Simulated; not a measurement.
Energy ranking of InP2N3 structures

Computed with DFT PBE, scalar-relativistic, plane waves, PAW. Settings: cutoff 420 eV, Γ-centred meshes spaced at most about 0.3 Å⁻¹, and about 0.25 Å⁻¹ or finer for metals (2π included), Gaussian smearing. No spin polarisation.

The zero of energy is the elements' standard structures at the same level (N₂ as a molecule); no fitted shifts are applied. The references include black phosphorus.

These are static total energies at zero pressure. The comparison covers the computed candidates alone. No dispersion correction is applied, so the spacing and binding between layers, chains or molecules are poorly described (P4mm), and this can change margins and order among such cells. The reference form of P is held partly by dispersion forces, which this level lacks.

Invented guesses were relaxed alike, and ends that match in structure were merged. ΔE counts from the first row. Coordination counts N atoms around In and P (those within 1.25 times the shortest such distance or 1.15 times the sum of covalent radii; a plus sign parts nearer from farther groups; the shortest distance is added where it is long for a bond; a slash parts the counts of unlike sites). The ends were matched against large subsets of the Crystallography Open Database and the Materials Project, so a missing match doesn't prove that a structure is unreported.

| # | reached from | type and space group | atoms | Å³/atom | coordination | ΔE (meV/atom) | gap on mesh (eV) | in databases |
| --- | --- | --- | --- | --- | --- | --- | --- | --- |
| 1 | MgMn2O3 type (C2/m) | C2/m (No. 12) | 6 | 13.3 | In 6, P 1+2 | 0 | 0.00 | no match |
| 2 | Zr3TiCu2 type (P4mm) | P4mm (No. 99) | 6 | 16.9 | In 4, P 1+1/1+4 | 24 | 0.00 | no match |
| 3 | NaTi2O3 type (P-3m1) | P-3m1 (No. 164) | 6 | 11.3 | In 6, P 6 from 2.2 Å | 366 | 0.00 | no match |
| 4 | ZrCo3B2 type (P6/mmm) | P6/mmm (No. 191) | 6 | 10.8 | In 12 from 3.0 Å, P 6 | 499 | 0.00 | no match |
| 5 | Y2NiRu3 type (R-3m) | R-3m (No. 166) | 6 | 12.9 | In 6, P 6 from 2.6 Å | 1452 | 0.00 | no match |

The lowest: Space group C2/m (No. 12), monoclinic, a = 6.697 Å, b = 3.160 Å, c = 7.797 Å, β = 104.8°. In has 4 N at 2.29 Å and 2 N at 2.49 Å; around P lie 1 N at 1.63 Å and 2 N at 2.04 Å; N on a site of symmetry 2/m is surrounded by 4 P at 2.04 Å; around N on a site of symmetry m lie 1 P at 1.63 Å, 2 In at 2.29 Å and 1 In at 2.49 Å. Its energy over the elements is +0.59 eV/atom. It can't be a ground state, since the elements alone are lower. An observed structure of this formula, if there is one, may be missing.

```cif
data_structure
_symmetry_space_group_name_H-M 'C2/m'
_symmetry_Int_Tables_number 12
_cell_length_a 6.6972
_cell_length_b 3.1597
_cell_length_c 7.7970
_cell_angle_alpha 90.000
_cell_angle_beta 104.768
_cell_angle_gamma 90.000
_cell_volume 159.54
loop_
_atom_site_label
_atom_site_type_symbol
_atom_site_symmetry_multiplicity
_atom_site_Wyckoff_symbol
_atom_site_fract_x
_atom_site_fract_y
_atom_site_fract_z
_atom_site_occupancy
In1 In 2 d 0.00000 0.50000 0.50000 1
P1 P 4 i 0.95592 0.00000 0.15179 1
N1 N 2 b 0.00000 0.50000 0.00000 1
N2 N 4 i 0.87405 0.00000 0.65686 1
```

The second: Space group P4mm (No. 99), tetragonal, a = 2.996 Å, c = 11.296 Å. In is surrounded by 4 N at 2.49 Å; P on its first site is surrounded by 1 N at 1.58 Å and 1 N at 1.79 Å; P on its second site is surrounded by 1 N at 1.77 Å and 4 N at 2.15 Å; around N on its first site lie 1 P at 1.79 Å and 4 P at 2.15 Å; 2 more sites not described. Counting N atoms around In and P, the first has In 6, P 1+2 and the second has In 4, P 1+1/1+4. Cells relaxed within their symmetry can be saddle points. Some structure types and database cells were kept out of the candidates from the start, so a known form may be missing.
